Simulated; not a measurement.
The calculation used DFT PBE, scalar-relativistic, plane waves, PAW. All cells share a 420 eV cutoff and Γ-centred k meshes spaced at most about 0.3 Å⁻¹ (about 0.25 or finer for metals, 2π included). No spin polarisation.

All energies are static (0 K, no zero-point motion).

Question: Order these relaxed structures of NaSc by energy, lowest first, with the energy over the lowest of them.
A.

Space group Fd-3m:1 (No. 227). a = 7.719 Å, b = 7.719 Å, c = 7.719 Å, α = 90.00°, β = 90.00°, γ = 90.00°
| atom | site | symmetry | x | y | z |
| --- | --- | --- | --- | --- | --- |
| Na | 8a | -43m | 0.5000 | 0.0000 | 0.5000 |
| Sc | 8b | -43m | 0.0000 | 0.0000 | 0.5000 |

B.

Space group P2_13 (No. 198). a = 6.110 Å, b = 6.110 Å, c = 6.110 Å, α = 90.00°, β = 90.00°, γ = 90.00°
```tsv
atom	site	symmetry	x	y	z
Na	4a	.3.	0.1556	0.1556	0.1556
Sc	4a	.3.	0.8495	0.8495	0.8495
```

C.

Space group Pm-3m (No. 221). a = 3.820 Å, b = 3.820 Å, c = 3.820 Å, α = 90.00°, β = 90.00°, γ = 90.00°
| atom | site | symmetry | x | y | z |
| --- | --- | --- | --- | --- | --- |
| Na | 1a | m-3m | 0.0000 | 0.0000 | 0.0000 |
| Sc | 1b | m-3m | 0.5000 | 0.5000 | 0.5000 |

Answer: A (0 meV/atom), C (37 meV/atom), B (60 meV/atom). Forms: A NaTl (B32) type, Fd-3m; C caesium chloride type, Pm-3m; B FeSi (B20) type, P2_13. Counting all near atoms (those within 1.25 times the shortest distance at each site; a plus sign parts nearer from farther groups): A has Na 8+6, Sc 8+6; C has Na 8+6, Sc 8+6; B has Na 7+6, Sc 7+6. All come from invented guesses. The lowest form computed isn't among them: it has Na and Sc ordered on hcp sites, space group P-6m2 (No. 187), 28.1 Å³/atom and lies 193 meV/atom below the best shown. Even the lowest of the cells shown lies +0.55 eV/atom against the elements.

For metals, differences of a few meV/atom aren't resolved. Cells relaxed within their symmetry can be saddle points. Some types were kept out of the candidates beforehand, so the set may lack a known form.
